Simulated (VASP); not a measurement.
Write the native input for VASP 6.6.1 that does the following.

- Task: single point
- Functional: PBE
- Potentials or basis: VASP PAW PBE potentials, release 64 (Ga_d, As)
- Cutoff: 520 eV
- k mesh: 6 × 6 × 4
- Occupations: gaussian, width 0.01 eV
- Spin: no spin polarisation
- Dipole correction: no
- Further INCAR settings: ALGO = Fast; EDIFF = 1e-06; NBANDS = 26

The structure of GaAs lies in POSCAR:

```
GaAs
1.0
    3.9943924372      0.0000000000      0.0000000000
   -1.9971962186      3.4592453233      0.0000000000
    0.0000000000      0.0000000000      6.5845663397
Ga As
2 2
Direct
    0.3333333333      0.6666666667      0.0005888395
    0.6666666667      0.3333333333      0.5005888395
    0.3333333333      0.6666666667      0.3744111605
    0.6666666667      0.3333333333      0.8744111605
```

The cell was built by a generator and needn't be a form met in nature.

One way to write it, as run:

INCAR

```
PREC = Accurate
ENCUT = 520
EDIFF = 1E-6
ISMEAR = 0
SIGMA = 0.01
LREAL = F
LASPH = T
NELM = 100
ALGO = Fast
ISIF = 2
LWAVE = F
LCHARG = F
GGA = PE
NBANDS = 26
```

KPOINTS

```
regular mesh
0
Gamma
  6 6 4
```

Potentials or basis: VASP PAW PBE potentials, release 64 (Ga_d, As).

The run is started by

```console
$ cat potpaw_PBE.64/Ga_d/POTCAR potpaw_PBE.64/As/POTCAR > POTCAR
$ mpirun -np 1 vasp_std > vasp.out
```

Results of the run:

The pressure is 2.9 GPa and the band gap on the k mesh is 0.47 eV, direct.

It took 74 s on 1 thread of Intel(R) Xeon(R) Platinum 8375C CPU @ 2.90GHz (Ice Lake) (shared host), peak memory 0.22 GiB.
